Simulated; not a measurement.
Structure relaxation of Os3Au

Level of theory: DFT PBE, scalar-relativistic, plane waves, PAW. Cutoff 420 eV, Γ-centred k mesh, Gaussian smearing, no spin polarisation in the final step.

The start puts Os3Au on the Cu3Au (L1_2) structure type (Pm-3m, No. 221), with Os in place of Cu, at a guessed volume.

```
CELL_PARAMETERS angstrom
3.84921 0.00000 0.00000
0.00000 3.84921 0.00000
0.00000 0.00000 3.84921
ATOMIC_POSITIONS crystal
Os 0.00000 0.50000 0.50000
Os 0.50000 0.00000 0.50000
Os 0.50000 0.50000 0.00000
Au 0.00000 0.00000 0.00000
```

Cell and atoms relax at zero pressure; the relaxation can't lower the symmetry of the start. After a coarse first stage the cell is made exact in the group found at 0.06 Å.

Formation energies are uncorrected and refer to the elements' standard structures at the same level.

What does it relax into?

It keeps Pm-3m (No. 221). The result has the Cu3Au (L1_2) structure. Conventional cell: a = 3.915 Å. Around Os lie 4 Au at 2.77 Å and 8 Os at 2.77 Å; around Au lie 12 Os at 2.77 Å.

```xyz
4
Lattice="3.9146 0.0000 0.0000 0.0000 3.9146 0.0000 0.0000 0.0000 3.9146" Properties=species:S:1:pos:R:3 pbc="T T T"
Os    0.0000    1.9573    1.9573
Os    1.9573    0.0000    1.9573
Os    1.9573    1.9573    0.0000
Au    0.0000    0.0000    0.0000
```

What are its volume, energy, density and gap?

The volume per atom is 15.00 Å³, the density is 21.25 g/cm³ and the energy over the elements is 0.69 eV/atom. The gap on the 12×12×12 mesh is 0 eV (a metal).

The final run used a 12×12×12 mesh on its 4-atom cell and 0.10 eV smearing. The k mesh leaves about 4 meV/atom of noise in metals. Spin–orbit coupling is left out. A later test with randomly moved atoms came back to it. The steps took roughly 27 core-seconds in all.

Cost: 5 runs of about 3.4 core-minutes in all, on Intel Xeon 6975P-C (Granite Rapids) (shared hosts).